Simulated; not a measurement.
Input

```yaml
crystal:
  lattice:
    - [3.2719964127, 0.0, 0.0]
    - [0.0, 3.2719964127, 0.0]
    - [0.0, 0.0, 3.2719964127]
  atoms:
    - { symbol: Na, position: [0.0, 0.0, 0.0] }
hamiltonian:
  xc: pbe
  pseudopotentials:
    kind: paw
    paw:
      Na: "pseudopotentials/Na.paw"
basis:
  ecutwfc: 420
  fft_grid_basis: typed
kpoints:
  mp_grid: { grid: [10, 10, 10], shift: [0, 0, 0] }
magnetization:
  spin_polarized: false
scf:
  occupations: { method: fermi_dirac, width: 0.1 }
  lower_state_search: "off"
output:
  stress: true
```

and its output:

```
Engine: dft, x86_64-unknown-linux-gnu
Pseudopotentials: kind: paw
Pseudopotential: Na, paw, valence charge 9, recommended cutoff 420 eV (normal) 
Functional definition: PBE
  parameter kappa = 0.804
  parameter beta = 0.06672455060314922
  exchange = pbe_x(kappa = kappa, mu = beta*pi^2/3)
  correlation = pbe_c(beta = beta)
Crystal: 1 atoms, lattice volume = 35.030 Å³
Basis set: ecut = 420 eV, 691 PW (Γ)
Bands: 9, of which v1, the nominal top of the filled ones, is band 5 counted from 1 (4 counted from 0)
Symmetry: 48 space group operations
Space group: Pm-3m (ITA 221), of the structure as read, at distance tolerance 3.3e-5 Å
k-points: 56 of 1000
Non-local potential: Na, projectors of the file, l = 0: 3, l = 1: 2, l = 2: 1
PAW form: soft (Blöchl's): semilocal exchange-correlation on the pseudo side does not see the compensation charge
PAW one-centre angular grid: Na, 110 points (default); XC on 64 Gauss nodes
Initial density: superposition of atomic densities (neutral atoms: chi_scale 0, normalization atom), corrected by the library's trained network
Initial wavefunctions: pseudopotential atomic-orbital guess
Functional: x = pbe(κ = 0.804, μ = 0.2195149727645171), c = pbe(β = 0.06672455060314922)
SCF iter   1: F=—  HF=-1486.293741 eV  |F-HF|=—  |Δ(HF+E_count)|=         —  Δρ=5.40e-4  dr2=1.20e-4  ethr=1.77e-3  ⟨swp⟩=5.1  Hψ=3270  notcnv=0
SCF iter   2: F=—  HF=-1486.293635 eV  |F-HF|=—  |Δ(HF+E_count)|=   1.07e-4  Δρ=3.01e-4  dr2=5.98e-5  ethr=1.33e-6  ⟨swp⟩=2.0  Hψ=1216  notcnv=0
SCF iter   3: F=—  HF=-1486.293662 eV  |F-HF|=—  |Δ(HF+E_count)|=   2.74e-5  Δρ=2.03e-4  dr2=8.80e-6  ethr=6.65e-7  ⟨swp⟩=2.5  Hψ=695  notcnv=0
SCF iter   4: F=—  HF=-1486.293661 eV  |F-HF|=—  |Δ(HF+E_count)|=   8.54e-7  Δρ=6.88e-5  dr2=8.31e-7  ethr=9.78e-8  ⟨swp⟩=2.0  Hψ=747  notcnv=0
SCF iter   5: F=—  HF=-1486.293661 eV  |F-HF|=—  |Δ(HF+E_count)|=   2.48e-7  Δρ=3.22e-5  dr2=1.43e-7  ethr=9.23e-9  ⟨swp⟩=2.0  Hψ=722  notcnv=0
SCF iter   6: F=-1486.293661 eV  HF=-1486.293661 eV  |F-HF|=2.52e-8  |Δ(HF+E_count)|=   8.99e-8  Δρ=1.14e-5  dr2=1.74e-8  ethr=1.11e-9  ⟨swp⟩=3.0  Hψ=1242  notcnv=0
SCF 1 converged in 6 iterations: F = -1486.293661 eV  dr2 = 1.74e-8
SCF converged after 6 iterations
Free energy (F): -1486.293661 eV
Harris-Foulkes:  -1486.293661 eV  (|F-HF|=2.52e-8)
Internal energy: -1486.278657 eV  (E = F + TS)
E sigma→0 (E₀):  -1486.286159 eV
Entropy (-TS):   -0.015004 eV (-15.004 meV/atom)
Fermi energy:    2.069197 eV
--- Per-component energies (eV) ---
  E_band       = -240.072777
  E_kinetic    = 120.344760
  E_local      = -1442.680023  (includes V_loc(G=0)·N_el)
  E_nonlocal   = 115.191394
  E_hartree    = 528.187476
  E_xc         = -38.452219
  E_vxc        = -49.409670  (∫ρ·V_xc dr)
  E_paw        = -263.163115  (= ΣΔE_a)
  E_vpaw       = -39.897993  (= ΣTr[D̂ρ^β])
  E_aug_tail   = -0.000033  (compensation charges beyond the density's cutoff)
  E_ewald      = -505.706897
  E_smearing   = -0.015004  (= −TS)
  E_closure    = -0.000000  (closes the sum)
  Σ components = -1486.293661   (vs F -1486.293661, Δ=0.00e0)
--- Stress (GPa, compression-positive) ---
        0.974936       0.000000       0.000000
        0.000000       0.974936       0.000000
        0.000000       0.000000       0.974936
  P = ⅓ Tr σ = 0.9749 GPa (9.749 kbar)
```

Command:

```sh
dft run input.yaml --threads 1 --pin off --max-ram 3584MiB --backend cpu --events-out ev --progress --plain --runs-dir out
```

On 1 thread of Intel(R) Xeon(R) Platinum 8259CL CPU @ 2.50GHz (Skylake/Cascade Lake) (shared host) this took about 1.2 s of wall time and 1.2 s of CPU time.
